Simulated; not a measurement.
Input

```yaml
crystal:
  lattice:
    - [-3.3000220112, 3.3000220112, 3.3000220112]
    - [3.3000220112, -3.3000220112, 3.3000220112]
    - [3.3000220112, 3.3000220112, -3.3000220112]
  atoms:
    - { symbol: Si, position: [0.2047943732, 0.2047943732, 0.2047943732] }
    - { symbol: Si, position: [0.5, 0.0, 0.2952056268] }
    - { symbol: Si, position: [0.2952056268, 0.5, 1.0] }
    - { symbol: Si, position: [0.0, 0.2952056268, 0.5] }
    - { symbol: Si, position: [0.7952056268, 0.7952056268, 0.7952056268] }
    - { symbol: Si, position: [0.5, 1.0, 0.7047943732] }
    - { symbol: Si, position: [0.7047943732, 0.5, 0.0] }
    - { symbol: Si, position: [0.0, 0.7047943732, 0.5] }
hamiltonian:
  xc: pbesol
  pseudopotentials:
    kind: paw
    paw:
      Si: "pseudopotentials/Si.paw"
basis:
  ecutwfc: 420
  fft_grid_basis: typed
kpoints:
  mp_grid: { grid: [6, 6, 6], shift: [0, 0, 0] }
magnetization:
  spin_polarized: false
scf:
  occupations: { method: fermi_dirac, width: 0.05 }
```

Terminal output

```
Warning: the record states the generating functional pbe (its physics header spells it `PBE`), which answers neither for hamiltonian.xc's functional nor for the pbesol family's — results may be inconsistent (PPs are generated against a specific XC)
Engine: dft, aarch64-unknown-linux-gnu
Pseudopotentials: kind: paw
Pseudopotential: Si, paw, valence charge 4, recommended cutoff 420 eV (normal) 
Functional definition: PBEsol
  exchange = pbesol_x
  correlation = pbesol_c
Crystal: 8 atoms, lattice volume = 143.751 Å³
Basis set: ecut = 420 eV, 2779 PW (Γ)
Bands: 24, of which v1, the nominal top of the filled ones, is band 16 counted from 1 (15 counted from 0)
Symmetry: 24 space group operations
Space group: Ia-3 (ITA 206), of the structure as read, at distance tolerance 5.2e-5 Å
k-points: 18 of 216
Non-local potential: Si, projectors of the file, l = 0: 2, l = 1: 2, l = 2: 2
PAW form: soft (Blöchl's): semilocal exchange-correlation on the pseudo side does not see the compensation charge
PAW frozen core: Si, regenerated for the run's functional, and the local potential with it (the file was generated under x = pbe(κ = 0.804, μ = 0.2195149727645171), c = pbe(β = 0.06672455060314922))
PAW one-centre angular grid: Si, 110 points (default); XC on 64 Gauss nodes
Initial density: superposition of atomic densities (neutral atoms: chi_scale 0, normalization atom), corrected by the library's trained network
Initial wavefunctions: pseudopotential atomic-orbital guess
Functional: x = pbesol(κ = 0.804, μ = 0.12345679012345678), c = pbesol(β = 0.046)
SCF iter   1: F=—  HF=-4970.987928 eV  |F-HF|=—  |Δ(HF+E_count)|=         —  Δρ=2.63e-3  dr2=1.06e-2  ethr=1.77e-3  ⟨swp⟩=7.2  Hψ=2527  notcnv=0
SCF iter   2: F=—  HF=-4970.987221 eV  |F-HF|=—  |Δ(HF+E_count)|=   7.07e-4  Δρ=1.54e-3  dr2=3.78e-3  ethr=3.31e-5  ⟨swp⟩=1.9  Hψ=736  notcnv=0  defer=5
SCF iter   3: F=—  HF=-4970.986504 eV  |F-HF|=—  |Δ(HF+E_count)|=   7.17e-4  Δρ=1.45e-4  dr2=3.57e-5  ethr=1.18e-5  ⟨swp⟩=2.6  Hψ=709  notcnv=0  defer=5
SCF iter   4: F=—  HF=-4970.986501 eV  |F-HF|=—  |Δ(HF+E_count)|=   3.05e-6  Δρ=3.85e-5  dr2=3.09e-6  ethr=1.12e-7  ⟨swp⟩=2.2  Hψ=646  notcnv=0  defer=5
SCF iter   5: F=—  HF=-4970.986501 eV  |F-HF|=—  |Δ(HF+E_count)|=   1.54e-7  Δρ=1.14e-5  dr2=2.67e-7  ethr=9.66e-9  ⟨swp⟩=2.0  Hψ=679  notcnv=0  defer=5
SCF iter   6: F=-4970.986501 eV  HF=-4970.986501 eV  |F-HF|=7.73e-11  |Δ(HF+E_count)|=   3.37e-8  Δρ=8.29e-7  dr2=1.08e-9  ethr=3.13e-10  ⟨swp⟩=2.8  Hψ=875  notcnv=0
SCF 1 converged in 6 iterations: F = -4970.986501 eV  dr2 = 1.08e-9
SCF converged after 6 iterations
Free energy (F): -4970.986501 eV
Harris-Foulkes:  -4970.986501 eV  (|F-HF|=7.73e-11)
Internal energy: -4970.977882 eV  (E = F + TS)
E sigma→0 (E₀):  -4970.982191 eV
Entropy (-TS):   -0.008619 eV (-1.077 meV/atom)
Fermi energy:    7.654513 eV
--- Per-component energies (eV) ---
  E_band       = 71.804063
  E_kinetic    = 323.507386
  E_local      = -134.964550  (includes V_loc(G=0)·N_el)
  E_nonlocal   = 207.570279
  E_hartree    = 35.614781
  E_xc         = -438.784588
  E_vxc        = -376.409103  (∫ρ·V_xc dr)
  E_paw        = -3990.891131  (= ΣΔE_a)
  E_vpaw       = -19.129720  (= ΣTr[D̂ρ^β])
  E_aug_tail   = 0.000049  (compensation charges beyond the density's cutoff)
  E_ewald      = -973.282594
  E_core_change = 0.252485  (= ΣΔE_core)
  E_smearing   = -0.008619  (= −TS)
  E_closure    = -0.000000  (closes the sum)
  Σ components = -4970.986501   (vs F -4970.986501, Δ=0.00e0)
```

Launched by

```sh
dft run input.yaml --threads 4 --pin off --max-ram 8192MiB --backend cpu --events-out ev --progress --plain --runs-dir out
```

On 4 threads of Arm Neoverse V1 (shared host) this took about 0.98 s of wall time and 3.4 s of CPU time, with 0.42 GiB at the peak.
